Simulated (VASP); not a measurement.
The system is CeO.

```
Ce O
1.0
     2.88810    0.00000    0.00000
     0.00000    2.88810    0.00000
     0.00000    0.00000    2.88810
Ce O
1 1
Direct
  0.00000 0.00000 0.00000
  0.50000 0.50000 0.50000
```

The cell comes from a database or a generator and needn't be the stable form of this composition.

Base run:

```yaml
Program: VASP 6.6.1
Functional: LDA
Potentials_or_basis: VASP PAW LDA potentials, release 64 (Ce, O)
Cutoff: 520 eV
k_mesh: 7 × 7 × 7
Occupations: gaussian, width 0.05 eV
Spin: collinear spin, ferromagnetic start
Starting_moments: "[1.0, 0.0] μB"
Hubbard_terms: Ce f U = 2 eV
```

Its results: band gap on the k mesh none (metal or under the smearing width); pressure 33.0 GPa; net moment 0.99 μB per cell.

Problem. The run is repeated on the same cell with these changes: spin from collinear spin, ferromagnetic start to collinear spin, random start; moments at the start from [1.0, 0.0] to [-0.48, 0.0]. What comes out?

Solution. Band gap on the k mesh none (metal or under the smearing width); pressure 30.4 GPa; net moment 0.00 μB per cell.

Caveats: the magnetic or orbital state may not be the lowest; the pressure on the cell as given is tens of GPa; spin-orbit coupling is left out, which moves the levels of the heavy elements.

Time and hardware: two timed runs behind this (LDA+U single point; inputs of 2 atoms) needed 28 s of wall time each, on one MPI rank of AMD EPYC 9R45 (Zen 5). Launch command: `mpirun -np 1 vasp_std > vasp.out`. The hosts were shared with other jobs.
